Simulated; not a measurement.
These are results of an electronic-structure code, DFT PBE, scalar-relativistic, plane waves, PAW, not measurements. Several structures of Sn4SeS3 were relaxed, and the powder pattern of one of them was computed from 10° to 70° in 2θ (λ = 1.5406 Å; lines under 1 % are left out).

Cu Kα1 powder pattern (kinematic, no thermal factors).
2θ (°) (relative intensity): 15.39 (4), 19.65 (1), 21.12 (14), 21.13 (9), 21.85 (1), 23.17 (3), 23.19 (2), 25.04 (46), 25.06 (45), 26.83 (67), 29.55 (82), 30.57 (2), 30.57 (69), 30.58 (80), 31.06 (100), 32.06 (2), 33.47 (2), 33.49 (1), 37.87 (27), 37.89 (32), 38.30 (6), 39.91 (3), 40.70 (11), 40.71 (23), 43.00 (2), 43.02 (1), 43.39 (36), 43.41 (19), 44.12 (5), 44.15 (7), 44.55 (40), 46.64 (16), 46.66 (16), 46.67 (8), 46.67 (16), 48.74 (6), 48.76 (4), 49.76 (15), 49.78 (23), 49.80 (3), 49.80 (2), 51.43 (2), 51.73 (6), 51.76 (6), 51.78 (12), 51.79 (12), 52.06 (6), 52.09 (10), 52.73 (14), 55.30 (37), 56.49 (1), 57.09 (4), 57.13 (7), 61.33 (1), 61.87 (8), 61.91 (10), 61.91 (6), 61.92 (13), 62.16 (5), 62.17 (4), 63.59 (1), 63.64 (1), 63.88 (1), 63.91 (2), 64.47 (2), 64.50 (5), 64.50 (3), 64.52 (4), 64.76 (8), 66.17 (8), 66.47 (11), 66.49 (5), 66.70 (4), 66.73 (2), 66.74 (4), 68.10 (2), 69.23 (3)

Task: Which structure gives it?
A.

```
Sn Se S
1.0
     4.17328   -5.90369    0.00000
     4.17328    5.90369    0.00000
     0.00000    0.00000    4.17557
Sn Se S
4 1 3
Direct
  0.25322 0.74678 0.00000
  0.74678 0.25322 0.00000
  0.25669 0.25669 0.50000
  0.74331 0.74331 0.50000
  0.00000 0.00000 0.00000
  0.50000 0.50000 0.00000
  0.00000 0.50000 0.50000
  0.50000 0.00000 0.50000
```

B.

```
Sn Se S
1.0
     2.08730    1.20510   13.62630
    -2.08730    1.20510   13.62630
     0.00000   -2.41021   13.62630
Sn Se S
4 1 3
Cartesian
  0.0000 0.0000 25.4453
  0.0000 0.0000 35.7343
  0.0000 0.0000 5.1446
  0.0000 0.0000 15.4336
  0.0000 0.0000 0.0000
  0.0000 0.0000 10.1523
  0.0000 0.0000 20.4394
  0.0000 0.0000 30.7266
```

C.

```
Sn Se S
1.0
     4.51429    0.00000    0.00000
     0.00000    4.06440    0.00000
    -0.00794    0.00000   11.50742
Sn Se S
4 1 3
Direct
  0.64329 0.50000 0.61392
  0.10557 0.00000 0.87516
  0.36855 0.00000 0.37953
  0.86535 0.50000 0.12527
  0.52721 0.50000 0.85305
  0.48172 0.00000 0.15417
  0.02399 0.00000 0.64664
  0.98430 0.50000 0.35226
```

Result: C. Its strongest line, at 2θ = 31.06°, has d = λ/(2 sin θ) = 2.877 Å and is the (0 0 4) reflection of the conventional Pm cell with a = 4.514 Å, b = 4.064 Å, c = 11.507 Å, β = 90.0°. The others have their strongest lines at 30.3° (A); 30.3° (B).

The cells needn't be stable.
